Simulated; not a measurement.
**Gaps and volumes of ordered (Sc,La)N (wurtzite)**

Small ordered supercells, each relaxed with r2SCAN; x is the share of La. They stand for particular orderings, not for the random alloy. Simulated, non-magnetic, generated structures, which need not be known phases.

- LaSc3N4 (P3m1, 8 atoms, coordination lost): space group P3m1 (No. 156), trigonal; a = 3.792 Å, c = 10.099 Å in the conventional setting, 15.72 Å³ an atom. Sc has 4 N at 2.06–2.20 Å; Sc has 5 N at 2.11–2.38 Å; Sc has 5 N at 2.08–2.41 Å; La has 3 N at 2.27 Å; N has 5 Sc at 2.06–2.38 Å; N has 1 Sc at 2.11 Å and 3 La at 2.27 Å; N has 4 Sc at 2.08–2.19 Å; N has 4 Sc at 2.20–2.41 Å.
- LaScN2 (P3m1, 4 atoms): it is trigonal, P3m1 (No. 156); a = 3.820 Å, c = 5.720 Å in the conventional setting, 18.07 Å³ an atom. Around Sc lie 4 N at 2.04–2.24 Å; around La lie 4 N at 2.32–2.57 Å; around N lie 1 Sc at 2.04 Å and 3 La at 2.32 Å; around N lie 3 Sc at 2.24 Å and 1 La at 2.57 Å.
- LaScN2 (P3m1, 8 atoms, coordination lost): the symmetry is P3m1 (No. 156, trigonal); a = 3.897 Å, c = 10.886 Å in the conventional setting, 17.90 Å³ an atom. Around Sc lie 4 N at 2.00–2.26 Å; around La lie 4 N at 2.32–2.62 Å; around Sc lie 5 N at 2.07–2.39 Å; around La lie 4 N at 2.34–2.59 Å; around N lie 4 Sc at 2.00–2.26 Å; around N lie 4 La at 2.34–2.62 Å; around N lie 1 Sc at 2.07 Å and 3 La at 2.32 Å; around N lie 4 Sc at 2.26–2.39 Å and 1 La at 2.59 Å.
- LaScN2 (Pmn2_1, 8 atoms): space group Pmn2_1 (No. 31), orthorhombic; a = 3.755 Å, b = 6.767 Å, c = 5.504 Å in the conventional setting, 17.48 Å³ an atom. Around Sc lie 4 N at 2.09–2.17 Å; around La lie 4 N at 2.38–2.56 Å; around N lie 3 Sc at 2.09–2.17 Å and 1 La at 2.47 Å; around N lie 1 Sc at 2.12 Å and 3 La at 2.38–2.56 Å.
- LaScN2 (C2/m, 8 atoms, coordination lost): the symmetry is C2/m (No. 12, monoclinic); a = 12.552 Å, b = 3.897 Å, c = 6.968 Å, β = 123.6° in the conventional setting, 17.74 Å³ an atom. Sc has 4 N at 2.07–2.20 Å; N has 3 Sc at 2.16–2.20 Å and 2 La at 2.64–2.66 Å; N has 1 Sc at 2.07 Å and 3 La at 2.34–2.57 Å; La has 5 N at 2.34–2.66 Å.
- La3ScN4 (P3m1, 8 atoms): it is trigonal, P3m1 (No. 156); conventional cell a = 4.002 Å, c = 11.579 Å, 20.08 Å³ an atom. Around Sc lie 4 N at 2.00–2.33 Å; around La lie 4 N at 2.39–2.51 Å; around La lie 4 N at 2.38–2.54 Å; around La lie 4 N at 2.39–2.49 Å; around N lie 1 Sc at 2.00 Å and 3 La at 2.38 Å; around N lie 4 La at 2.39–2.51 Å; around N lie 4 La at 2.39–2.54 Å; around N lie 3 Sc at 2.33 Å and 1 La at 2.49 Å.

d is direct, i indirect.
```csv
cell,x,volume (Å³/atom),"gap, PBE (eV)","gap, r2SCAN (eV)","gap, HSE06 (eV)"
"LaSc3N4 (P3m1, 8 atoms, coordination lost)",0.250,15.72,2.05 i (M → K),2.33 i (M → K),3.03 i (M → K)
"LaScN2 (P3m1, 4 atoms)",0.500,18.07,1.99 i (M → Γ),2.35 i (M → Γ),3.01 i (M → Γ)
"LaScN2 (P3m1, 8 atoms, coordination lost)",0.500,17.90,1.64 i (K → Γ),1.97 i (K → Γ),2.64 i (K → Γ)
"LaScN2 (Pmn2_1, 8 atoms)",0.500,17.48,1.63 i (R → S–Y (0.30)),1.92 i (R → S–Y (0.30)),2.56 i (R → S–Y (0.30))
"LaScN2 (C2/m, 8 atoms, coordination lost)",0.500,17.74,1.26 i (D → C₂–Y₂ (0.20)),"1.54 i ((0.240, -0.245, -1/2) → (1/3, -0.339, 0))","2.15 i ((0.240, -0.245, -1/2) → (1/3, -0.339, 0))"
"La3ScN4 (P3m1, 8 atoms)",0.750,20.08,1.35 i (H → Γ),1.69 i (H → Γ),2.39 i (H → Γ)
```

The runs are scalar-relativistic, without spin-orbit coupling.

Where an edge lies off the special points, it is a point of the mesh or the k point where a search put PBE's edge or least direct gap, reused for the other functionals, whose own edges may lie a little apart.

Coordinates of k points refer to the reciprocal vectors of the primitive cell of the runs.

The meshes of the hybrids are coarse, so their gaps aren't converged to the digits shown.

Wall time of the runs with 4 to 8 atoms in the input: PBE band structure (6 runs), 4.5 to 24 s each on 2 to 4 threads; r2SCAN single point (6 runs), 7.1 to 34 s each on 2 to 4 threads; r2SCAN relaxation (6 runs), 20 s to 1.8 min each on 2 to 4 threads; PBE relaxation (6 runs), 15 s to 4 min each on 2 to 4 threads; HSE06 single point (6 runs), 68 s to 3.6 min each on 2 to 4 threads, plus one NVIDIA H100 GPU for one of the runs. They ran on 2 to 4 threads of various AMD EPYC, Arm Neoverse and Intel Xeon processors, plus one NVIDIA H100 GPU for one of the runs. Launch command of the longest: `dft run input.yaml --threads 4 --pin off --max-ram 6451MiB --backend cpu --events-out ev --progress --plain --runs-dir out`. Each time covers all that its run computed. The hosts were shared with other jobs. The program was a development build.
